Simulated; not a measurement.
**ScCl: convergence with smearing width**

Input of the first run (smearing width 0.3 eV); the others differ in this setting and in those tied to it:

File input.yaml:

```yaml
crystal:
  lattice:
    - [0.0, 2.78714762, 2.78714762]
    - [2.78714762, 0.0, 2.78714762]
    - [2.78714762, 2.78714762, 0.0]
  atoms:
    - { symbol: Sc, position: [0.001008, 0.004605, -0.014873] }
    - { symbol: Cl, position: [0.24283, 0.264787, 0.239159] }
hamiltonian:
  xc: r2scan
  pseudopotentials: { kind: nc, accuracy: stringent }
kpoints:
  mp_grid: { grid: [6, 6, 6] }
scf:
  occupations: { method: methfessel_paxton, width: 0.3 }
output:
  forces: true
  stress: true
  eigenvalues: true
```

Potentials or basis: PseudoDojo stringent (PBE files).

Run with:

```console
$ dft run input.yaml --threads 2 --pin off --max-ram 5632MiB --backend cpu --events-out ev --progress --plain --runs-dir out
```

The cell isn't the ideal one: atoms moved at random, drawn with an rms of 0.05 Å.

The cell was built by a generator and needn't be a form met in nature.

Hardware: 2 threads of Arm Neoverse V2 (shared host).

Task: The values tried are 0.3 eV, 0.2 eV, 0.15 eV, 0.1 eV, 0.05 eV, 0.025 eV, 0.01 eV, 0.005 eV, loosest first. From which on does the energy stay within 1 meV/atom of the tightest run that finished?

Result: From 0.15 eV on.

| smearing width | energy less the tightest run, at zero smearing (meV/atom) | pressure (GPa) | largest force (eV/Å) | SCF cycles | CPU time (s) | peak memory (GiB) |
| --- | --- | --- | --- | --- | --- | --- |
| 0.3 eV | -2.17 | 7.86 | 0.224 | 8 | 37 | 0.71 |
| 0.2 eV | -1.30 | 7.85 | 0.245 | 8 | 38 | 0.71 |
| 0.15 eV | -0.73 | 7.84 | 0.256 | 8 | 37 | 0.71 |
| 0.1 eV | -0.17 | 7.83 | 0.264 | 8 | 37 | 0.71 |
| 0.05 eV | 0.02 | 7.80 | 0.271 | 8 | 36 | 0.71 |
| 0.025 eV | -0.02 | 7.79 | 0.266 | 8 | 37 | 0.71 |
| 0.01 eV | 0.00 | 7.77 | 0.271 | 10 | 42 | 0.71 |
| 0.005 eV | 0.00 | 7.78 | 0.270 | 10 | 43 | 0.71 |

Against the tightest run, the pressure stays within 0.1 GPa from 0.3 eV on; the largest force stays within 0.005 eV/Å from 0.05 eV on. Narrower smearing needs a denser k mesh, so at a fixed mesh the narrowest width isn't the most accurate. The tightest run that finished is the yardstick and may itself not be fully converged.

Caveat, for the tightest run too: the meta-GGA runs on potentials made for a GGA; the potentials were made for another functional, which shifts forces and pressure.
